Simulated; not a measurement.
## PrBi, relaxed from a rocksalt start to space group R-3m (read at 0.02 Å)

Computed with an electronic-structure code (plane waves, PAW, 420 eV cutoff): PBE, scalar-relativistic, collinear spin, 10×10×5 k-mesh, Gaussian smearing of 0.05 eV; PAW files: the program's generated set soft_2.

```yaml
crystal:
  lattice:
    - [0.00000, 3.25534, 3.25534]
    - [3.25534, 0.00000, 3.25534]
    - [6.62480, 6.62480, -0.11412]
  atoms:
    - { symbol: Pr, position: [0.50000, 0.50000, 0.25000] }
    - { symbol: Bi, position: [0.00000, 0.00000, 0.00000] }
    - { symbol: Pr, position: [0.50000, 0.50000, 0.75000] }
    - { symbol: Bi, position: [0.00000, 0.00000, 0.50000] }
```

The compound is reported in the structure type of the start; the magnetic order of the run lowers its symmetry slightly.

Magnetic state: antiferromagnetic, site spin moments Pr 2.22, -2.22 μB.

Path: Γ–T–H2 | H0–L–Γ–S0 | S2–F–Γ, with Γ = (0.000, 0.000, 0.000), T = (0.000, 0.000, -1.000), H2 = (-0.254, 0.254, -1.000), H0 = (-0.492, 0.254, -0.492), L = (0.000, 0.500, 0.000), S0 = (-0.373, 0.373, 0.000), S2 = (-0.373, 0.254, -0.746), F = (-0.500, 0.000, -1.000) in reciprocal vectors of the calculation's cell.

The run's cell is 2 times the crystal's primitive cell, to hold the magnetic order, so the bands are folded: in its zone Γ = T, which the primitive cell's zone keeps apart.

Levels between -5 and 3 eV from the Fermi level at the path's named points (both spins alike):
```tsv
point	below E_F (eV)	above E_F (eV)
Γ and T	-3.32 -1.39 -1.39 -0.35 -0.35 -0.27 -0.05	0.62 0.62 0.79 0.91 1.01 1.01 1.31 1.50 1.50 1.57 1.57 1.65 2.04 2.18 2.18 2.23 2.47 2.47 2.63
H2 and H0	-2.69 -1.74 -1.56 -1.49 -1.42 -1.27 -0.11 -0.05 -0.04	0.44 0.66 0.71 0.73 1.43 1.45 1.53 1.54 1.82 1.83 2.32 2.52 2.80 2.95
L and F	-3.30 -1.79 -1.57 -1.45 -0.50 -0.48 -0.13 -0.05 -0.01	0.21 0.49 0.70 0.82 0.85 1.50 1.51 1.62 1.71 1.82 2.08 2.31
S0 and S2	-2.71 -1.93 -1.68 -1.50 -1.37 -1.03 -0.11 -0.07 -0.07	0.45 0.64 0.72 0.74 1.29 1.47 1.53 1.56 1.65 1.80 2.11 2.32 2.75 2.87
```

(1) By these bands, is it a metal or an insulator, and if it has a gap, where are the band edges on this path?

Answer:

(1) A metal: bands cross the Fermi level.

Formal charges Pr³⁺, Bi³⁻ leave Pr³⁺ with an open 4f² shell. Nothing in this functional splits the part-filled shell enough, so f states lie at the Fermi level. Apart from the f shell, rare-earth antimonides and bismuthides of this kind are mostly semimetals, since the Pr 5d band overlaps the anion's p band.

Without a U the open 4f shell is pinned at the Fermi level, an artefact: in the real crystal it splits into occupied and empty levels away from it, and its large orbital moment is missing here. These numbers lack spin–orbit coupling. The run wasn't fully tested for a lower electronic state. Site moments are of spin, integrated over atomic spheres. In Pr and Tm monopnictides the crystal field often leaves a singlet without magnetic order, which this picture can't give.

A lower state of the open shells can't be excluded, and forces and pressures are less sure for it.

A run of the calculation behind this (4 atoms in its input, 2 SCF iterations) needed 2 min of wall time on 4 threads of Arm Neoverse V2, with a peak memory of 3.6 GiB. Command: `dft run input.yaml --threads 4 --pin off --max-ram 7168MiB --backend cpu --events-out ev --progress --plain --runs-dir out`. The host was shared, so the time is rough. The program was a development build.
